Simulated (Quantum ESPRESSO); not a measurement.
Crystal: CuO.

```
CELL_PARAMETERS angstrom
2.83633 0.00000 0.00000
-1.41816 2.45633 0.00000
0.00000 0.00000 2.76811
ATOMIC_POSITIONS crystal
Cu 0.00000 0.00000 0.00000
O 0.66667 0.33333 0.50000
```

Measurements of this composition are mostly on another form, of space group No. 15.

```yaml
Program: Quantum ESPRESSO 7.5
Task: phonons
Functional: LDA
Potentials_or_basis: GBRV 1.5 LDA
Cutoff: 762 eV
Density_cutoff: 6095 eV
k_mesh: 9 × 9 × 8
Occupations: cold, width 0.2 eV
Spin: no spin polarisation
Target_pressure: 25 GPa
Form_of_the_LDA_correlation: PZ81
Mixing_beta: 0.5
Most_SCF_iterations: 120
SCF_threshold: 4e-10 Ry
```

The cell and the atoms were relaxed first at 25 GPa, to 8.10 Å³/atom (a = 2.692 Å, b = 2.692 Å, c = 2.581 Å, α = 90.00°, β = 90.00°, γ = 120.00°), and the response was taken there.

**Question.** What is the highest optical frequency at the zone centre?

**Answer.** 446 cm⁻¹, a mode of symmetry A''2 (IR).

Optical modes at Γ, degenerate ones joined:
```csv
cm⁻¹,components,symmetry,active in
67i,2,E',IR and Raman
446,1,A''2,IR
```

Caveat: the mesh is thin for the phonons of a metal; some modes are imaginary; the volume moved by over 15 % at a fixed basis, so the end points are rough; the cell is more than 3 GPa from zero pressure, which shifts response properties; an odd number of electrons without spin polarisation forces a metal; a magnetic or distorted state may lie lower; the run has no spin polarisation.

Cost: the LDA phonon run behind this took 3.7 min of wall time on one thread of Intel Xeon 6975P-C (Granite Rapids). The host was shared with other jobs.
